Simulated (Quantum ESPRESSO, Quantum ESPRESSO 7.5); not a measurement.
# 2H-WS2, layer by layer

Aim: screening, gap and ionisation potential of 2H-WS2 against the number of layers.

Main program and level: Quantum ESPRESSO 7.5; plane-wave DFT, PBE, GBRV ultrasoft pseudopotentials (geometry by pw.x at PBE-D3(BJ), GBRV ultrasoft).

## Step 1: Starting point

The cell holds 3 atoms: 2 S and 1 W. Its edges and angles: a = 3.180 Å, b = 3.180 Å, c = 20.476 Å, α = 90.0°, β = 90.0°, γ = 120.0°. It derives from WS2. Vacuum lies along c.

As a file:

```cif
data_structure
_symmetry_space_group_name_H-M 'P 1'
_symmetry_Int_Tables_number 1
_cell_length_a 3.1800
_cell_length_b 3.1800
_cell_length_c 20.4756
_cell_angle_alpha 90.000
_cell_angle_beta 90.000
_cell_angle_gamma 120.000
_cell_volume 179.32
loop_
_atom_site_label
_atom_site_type_symbol
_atom_site_fract_x
_atom_site_fract_y
_atom_site_fract_z
_atom_site_occupancy
S1 S 0.33333 0.66667 0.41513 1
W2 W 0.00000 0.00000 0.50000 1
S3 S 0.33333 0.66667 0.58487 1
```

## Step 2: Variable-cell relaxation, 1 layer

Cell and atoms are relaxed with a D3(BJ) correction; only the in-plane cell moves (cell_dofree = 2Dxy), and the cutoff is raised for the stress.

The input, n1.relax.in:

```
&control
  prefix = 'n1.relax'
  outdir = './out'
  pseudo_dir = './pseudo'
  nstep = 50
  forc_conv_thr = 0.0004
  calculation = 'vc-relax'
  etot_conv_thr = 1e-06
/
&system
  ibrav = 0
  nat = 3
  ntyp = 2
  ecutwfc = 50
  ecutrho = 250
  vdw_corr = 'grimme-d3'
  dftd3_version = 4
  occupations = 'smearing'
  smearing = 'fd'
  degauss = 0.004
/
&electrons
  conv_thr = 1e-09
  mixing_beta = 0.4
  electron_maxstep = 120
  mixing_mode = 'plain'
/
&ions
/
&cell
  cell_dofree = '2Dxy'
  press_conv_thr = 0.3
/
ATOMIC_SPECIES
  S   32.0600  s_pbe_v1.4.uspp.F.UPF
  W   183.8400  w_pbe_v1.2.uspp.F.UPF
CELL_PARAMETERS angstrom
  3.18000000000000 0.00000000000000 0.00000000000000
  -1.59000000000000 2.75396078403451 0.00000000000000
  0.00000000000000 0.00000000000000 20.47562023241895
ATOMIC_POSITIONS crystal
  S   0.333333333333 0.666666666667 0.415127840012
  W   0.000000000000 0.000000000000 0.500000000000
  S   0.333333333333 0.666666666667 0.584872159988
K_POINTS automatic
  12 12 1 0 0 0
```

Launch:

```console
OMP_NUM_THREADS=1 mpirun -n 4 pw.x -nk 4 -in n1.relax.in > n1.relax.out
```

The program printed:

```text
Program PWSCF v.7.5 starts
[citation notice left out]

     Parallel version (MPI & OpenMP), running on       4 processor cores
     Number of MPI processes:                 4
     Threads/MPI process:                     1

     MPI processes distributed on     1 nodes
[...]
Current dimensions of program PWSCF are:
     Max number of different atomic species (ntypx) = 10
     Max number of k-points (npk) =  40000
     Max angular momentum in pseudopotentials (lmaxx) =  4
     Message from routine setup:
     using ibrav=0 with symmetry is DISCOURAGED, use correct ibrav instead

     K-points division:     npool     =       4
     Subspace diagonalization in iterative solution of the eigenvalue problem:
     a serial algorithm will be used

     G-vector sticks info
     --------------------
     sticks:   dense  smooth     PW     G-vecs:    dense   smooth      PW
     Sum         625     499    151                80643    57961    9653

     Using Slab Decomposition

     bravais-lattice index     =            0
     lattice parameter (alat)  =       6.0093  a.u.
     unit-cell volume          =    1210.0924 (a.u.)^3
     number of atoms/cell      =            3
     number of atomic types    =            2
     number of electrons       =        26.00
     number of Kohn-Sham states=           17
     kinetic-energy cutoff     =      50.0000  Ry
     charge density cutoff     =     250.0000  Ry
     scf convergence threshold =      1.0E-09
     mixing beta               =       0.4000
     number of iterations used =            8  plain     mixing
     energy convergence thresh.=      1.0E-06
     force convergence thresh. =      4.0E-04
     press convergence thresh. =      3.0E-01
     Exchange-correlation= SLA  PW   PBE  PBE
                           (   1   4   3   4   0   0   0)
     nstep                     =           50

     celldm(1)=   6.009329  celldm(2)=   0.000000  celldm(3)=   0.000000
     celldm(4)=   0.000000  celldm(5)=   0.000000  celldm(6)=   0.000000

     crystal axes: (cart. coord. in units of alat)
               a(1) = (   1.000000   0.000000   0.000000 )
               a(2) = (  -0.500000   0.866025   0.000000 )
               a(3) = (   0.000000   0.000000   6.438874 )

     reciprocal axes: (cart. coord. in units 2 pi/alat)
               b(1) = (  1.000000  0.577350 -0.000000 )
               b(2) = (  0.000000  1.154701  0.000000 )
               b(3) = (  0.000000 -0.000000  0.155307 )

     PseudoPot. # 1 for S  read from file:
     ./pseudo/s_pbe_v1.4.uspp.F.UPF
     Pseudo is Ultrasoft + core correction, Zval =  6.0
     Generated by new atomic code, or converted to UPF format
     Using radial grid of  907 points,  6 beta functions with:
                l(1) =   0
                l(2) =   0
                l(3) =   1
                l(4) =   1
                l(5) =   2
                l(6) =   2
     Q(r) pseudized with  8 coefficients,  rinner =    1.300   1.300   1.300
                                                       1.300   1.300

     PseudoPot. # 2 for W  read from file:
     ./pseudo/w_pbe_v1.2.uspp.F.UPF
     Pseudo is Ultrasoft + core correction, Zval = 14.0
     Generated by new atomic code, or converted to UPF format
     Using radial grid of  923 points,  8 beta functions with:
                l(1) =   0
                l(2) =   0
                l(3) =   0
                l(4) =   1
                l(5) =   1
                l(6) =   2
                l(7) =   2
                l(8) =   3
     Q(r) pseudized with  6 coefficients,  rinner =    1.350   1.350   1.350
                                                       1.350   1.350   1.350
                                                       1.350

     atomic species   valence    mass     pseudopotential
     S                 6.00    32.06000     S ( 1.00)
     W                14.00   183.84000     W ( 1.00)

     12 Sym. Ops. (no inversion) found

   Cartesian axes

     site n.     atom                  positions (alat units)
         1        S      tau(   1) = (  -0.0000000   0.5773503   2.6729560  )
         2        W      tau(   2) = (   0.0000000   0.0000000   3.2194371  )
         3        S      tau(   3) = (  -0.0000000   0.5773503   3.7659183  )

     --------------------------------------------
     DFT-D3 Dispersion Correction (3-body terms):
     --------------------------------------------
       Reference C6 values for interpolation:

         atom   Coordination number   C6
         S          0.000           268.01
         S          0.995           261.99
         S          1.990           251.62
         W          0.000          1628.72
         W          1.929          1086.81
         W         10.915           796.19

       Values used:

         atom   Coordination number  R0_AB[au]  C6      C8
         S          3.491            3.128    251.62  12327.25
         W          9.573            3.766    796.19 128250.55
         S          3.491            3.128    251.62  12327.25

         Molecular C6 ( Ry / a.u.^6 ) =      3588.74

     number of k points=    19  Fermi-Dirac smearing, width (Ry)=  0.0040
                       cart. coord. in units 2pi/alat
        k(    1) = (   0.0000000   0.0000000   0.0000000), wk =   0.0138889
        k(    2) = (   0.0000000   0.0962250   0.0000000), wk =   0.0833333
        k(    3) = (   0.0000000   0.1924501   0.0000000), wk =   0.0833333
        k(    4) = (   0.0000000   0.2886751   0.0000000), wk =   0.0833333
        k(    5) = (   0.0000000   0.3849002   0.0000000), wk =   0.0833333
        k(    6) = (   0.0000000   0.4811252   0.0000000), wk =   0.0833333
        k(    7) = (   0.0000000  -0.5773503   0.0000000), wk =   0.0416667
        k(    8) = (   0.0833333   0.1443376   0.0000000), wk =   0.0833333
        k(    9) = (   0.0833333   0.2405626   0.0000000), wk =   0.1666667
        k(   10) = (   0.0833333   0.3367877   0.0000000), wk =   0.1666667
[...]
k(   19) = (   0.3333333   0.5773503   0.0000000), wk =   0.0277778

     Dense  grid:    80643 G-vectors     FFT dimensions: (  32,  32, 200)

     Smooth grid:    57961 G-vectors     FFT dimensions: (  27,  27, 180)

     Estimated max dynamical RAM per process >     205.20 MB

     Estimated total dynamical RAM >     761.73 MB

     Check: negative core charge=   -0.000001

     Initial potential from superposition of free atoms

     starting charge      25.8996, renormalised to      26.0000

     negative rho (up, down):  6.148E-02 0.000E+00
     Starting wfcs are   21 randomized atomic wfcs

[...]
atom    3 type  1   force =    -0.00000000   -0.00000000   -0.07204272

     Total force =     0.101884     Total SCF correction =     0.000014

     Computing stress (Cartesian axis) and pressure

     negative rho (up, down):  6.682E-02 0.000E+00
          total   stress  (Ry/bohr**3)                   (kbar)     P=      -31.84
  -0.00013136  -0.00000000   0.00000000          -19.32       -0.00        0.00
  -0.00000000  -0.00013136   0.00000000           -0.00      -19.32        0.00
   0.00000000   0.00000000  -0.00038663            0.00        0.00      -56.87

     Energy error            =      2.0E-02 Ry
     Gradient error          =      7.2E-02 Ry/Bohr
     Cell gradient error     =      1.9E+01 kbar

     number of scf cycles    =   2
     number of bfgs steps    =   1

     enthalpy           old  =    -207.5514074178 Ry
     enthalpy           new  =    -207.5718636017 Ry

     CASE: enthalpy          _new < enthalpy          _old

     new trust radius        =       0.1138912162 bohr
     new conv_thr            =       0.0000000010 Ry

     new unit-cell volume =   1185.04105 a.u.^3 (   175.60497 Ang^3 )
     density =      2.34474 g/cm^3

CELL_PARAMETERS (angstrom)
   3.146911640  -0.000000000   0.000000000
  -1.573455820   2.725305424   0.000000000
   0.000000000   0.000000000  20.475620232

ATOMIC_POSITIONS (crystal)
S                0.3333333333        0.6666666667        0.4207471230
W               -0.0000000000       -0.0000000000        0.5000000000
S                0.3333333333        0.6666666667        0.5792528770

[...]
NEW-OLD atomic charge density approx. for the potential
     New effective cutoffs (rho, wfc):  255.18   51.03

     Check: negative core charge=   -0.000001

     negative rho (up, down):  6.698E-02 0.000E+00

     total cpu time spent up to now is       48.1 secs

     per-process dynamical memory:    87.8 Mb

     Self-consistent Calculation

     iteration #  1     ecut=    50.00 Ry     beta= 0.40
     Davidson diagonalization with overlap
     ethr =  1.00E-06,  avg # of iterations =  9.9

     negative rho (up, down):  6.700E-02 0.000E+00

     total cpu time spent up to now is       51.7 secs

     total energy              =    -207.58356754 Ry
     estimated scf accuracy    <       0.00308729 Ry

[...]
iteration # 11     ecut=    50.00 Ry     beta= 0.40
[...]
negative rho (up, down):  6.699E-02 0.000E+00

[...]
End of self-consistent calculation

[...]
the Fermi energy is     0.3460 ev

!    total energy              =    -207.58468357 Ry
     estimated scf accuracy    <          1.7E-10 Ry
     smearing contrib. (-TS)   =      -0.00000000 Ry
     internal energy E=F+TS    =    -207.58468357 Ry

     The total energy is F=E-TS. E is the sum of the following terms:
     one-electron contribution =   -1157.94495139 Ry
     hartree contribution      =     578.70064005 Ry
     xc contribution           =     -58.15486616 Ry
     ewald contribution        =     429.88191025 Ry
     DFT-D3 Dispersion         =      -0.06741632 Ry

     convergence has been achieved in  11 iterations

     negative rho (up, down):  6.699E-02 0.000E+00

     Forces acting on atoms (cartesian axes, Ry/au):

     atom    1 type  1   force =     0.00000000    0.00000000    0.03017679
     atom    2 type  2   force =     0.00000000    0.00000000    0.00000000
     atom    3 type  1   force =     0.00000000    0.00000000   -0.03017679

     Total force =     0.042676     Total SCF correction =     0.000043

     Computing stress (Cartesian axis) and pressure

     negative rho (up, down):  6.699E-02 0.000E+00
          total   stress  (Ry/bohr**3)                   (kbar)     P=      -10.74
  -0.00002941  -0.00000000  -0.00000000           -4.33       -0.00       -0.00
  -0.00000000  -0.00002941  -0.00000000           -0.00       -4.33       -0.00
   0.00000000   0.00000000  -0.00016012            0.00        0.00      -23.55

     Energy error            =      1.3E-02 Ry
     Gradient error          =      3.0E-02 Ry/Bohr
     Cell gradient error     =      4.3E+00 kbar

     number of scf cycles    =   3
     number of bfgs steps    =   2

     enthalpy           old  =    -207.5718636017 Ry
     enthalpy           new  =    -207.5846835731 Ry

     CASE: enthalpy          _new < enthalpy          _old

     new trust radius        =       0.0790455391 bohr
     new conv_thr            =       0.0000000008 Ry

     new unit-cell volume =   1179.01881 a.u.^3 (   174.71256 Ang^3 )
     density =      2.35671 g/cm^3

CELL_PARAMETERS (angstrom)
   3.138905335  -0.000000000   0.000000000
  -1.569452668   2.718371760   0.000000000
   0.000000000   0.000000000  20.475620232

ATOMIC_POSITIONS (crystal)
S                0.3333333333        0.6666666667        0.4227899963
W               -0.0000000000       -0.0000000000        0.5000000000
S                0.3333333333        0.6666666667        0.5772100037

[...]
NEW-OLD atomic charge density approx. for the potential
     New effective cutoffs (rho, wfc):  256.48   51.29

     Check: negative core charge=   -0.000001

     negative rho (up, down):  6.704E-02 0.000E+00

     total cpu time spent up to now is       70.7 secs

     per-process dynamical memory:    87.8 Mb

[...]
!    total energy              =    -207.58684692 Ry
[...]
Total force =     0.004108     Total SCF correction =     0.000007
[...]
number of bfgs steps    =   3
[...]
new trust radius        =       0.0083148652 bohr
[...]
!    total energy              =    -207.58696885 Ry
[...]
Total force =     0.002036     Total SCF correction =     0.000024
[...]
number of bfgs steps    =   4
[...]
new trust radius        =       0.0122543632 bohr
[...]
!    total energy              =    -207.58706930 Ry
[...]
Total force =     0.004218     Total SCF correction =     0.000013
[...]
number of bfgs steps    =   5
[...]
new trust radius        =       0.0134797995 bohr
[...]
!    total energy              =    -207.58714969 Ry
[...]
Total force =     0.003607     Total SCF correction =     0.000012
[...]
number of bfgs steps    =   6
[...]
new trust radius        =       0.0113647120 bohr
[...]
!    total energy              =    -207.58718321 Ry
[...]
Total force =     0.001025     Total SCF correction =     0.000004
[...]
number of bfgs steps    =   7
[...]
new trust radius        =       0.0014334740 bohr
[...]
!    total energy              =    -207.58718443 Ry
[...]
Total force =     0.000215     Total SCF correction =     0.000013
[...]
number of bfgs steps    =   8
[...]
new trust radius        =       0.0003668916 bohr
[...]
!    total energy              =    -207.58718451 Ry
[...]
Total force =     0.000000     Total SCF correction =     0.000007
[...]
Self-consistent Calculation

     iteration #  1     ecut=    50.00 Ry     beta= 0.40
     Davidson diagonalization with overlap
     ethr =  1.00E-06,  avg # of iterations = 14.7

     negative rho (up, down):  6.332E-02 0.000E+00

     total cpu time spent up to now is      191.4 secs

     total energy              =    -207.57301556 Ry
     estimated scf accuracy    <       0.10749821 Ry

[...]
iteration #  6     ecut=    50.00 Ry     beta= 0.40
[...]
[key lines of the parts left out:]
total energy              =    -207.58710299 Ry
the Fermi energy is     0.3186 ev
convergence has been achieved in   6 iterations
```

Wall time 3.7 min (4 MPI ranks of Arm Neoverse V1, shared host); peak memory 0.95 GiB; 15 min of CPU time.

Step by step:

```
step  energy less that of the first step (eV)  largest force (eV/Å)  volume (Å³)
   1                                   0.0000                2.6621       179.32
   2                                  -0.2783                1.8523       177.44
   3                                  -0.4527                0.7759       175.60
   4                                  -0.4822                0.0747       174.71
   5                                  -0.4838                0.0370       175.14
   6                                  -0.4852                0.0767       175.76
   7                                  -0.4863                0.0656       176.45
   8                                  -0.4868                0.0186       177.03
   9                                  -0.4868                0.0039       177.04
  10                                  -0.4868                0.0000       177.02
  11                                  -0.4861                0.0001       177.02
```

```
cell as run  before  after  change
      a (Å)   3.180  3.160  -0.6 %
      b (Å)   3.180  3.160  -0.6 %
```

The atoms that moved most (Å, along periodic axes as changes of fractional coordinates times the final cell, across vacuum about the mean position):

```
atom     dx     dy      dz  length
  S1  0.000  0.000   0.161   0.161
  S3  0.000  0.000  -0.161   0.161
```

Final coordinates:

```
CELL_PARAMETERS angstrom
3.15955 0.00000 0.00000
-1.57977 2.73625 0.00000
0.00000 0.00000 20.47562
ATOMIC_POSITIONS crystal
S 0.33333 0.66667 0.42298
W 0.00000 0.00000 0.50000
S 0.33333 0.66667 0.57702
```

 The last row is no step: it is a fresh SCF in the final cell with a new plane-wave basis, +1 meV from the row before.

Read from the output:

| Quantity | Value |
| --- | --- |
| free energy | -2824.3668 eV |
| Fermi energy | 0.3185 eV |

(Continued in part 2 of 8.)

[Logs are printed without paths, hosts, clocks, repeated set-up lines and the standing remarks that a program may print on its own settings, such as how far it seeks lower states.]

[Hosts, paths, dates, database ids (printed as entryN), source tags and the programs' standing remarks are cut or masked in the printed files.]

[Maps of the electrostatic potential energy from the unnamed code leave out the sawtooth potential of an applied field or a dipole correction, so their vacuum need not be flat; planar profiles and work functions include it.]
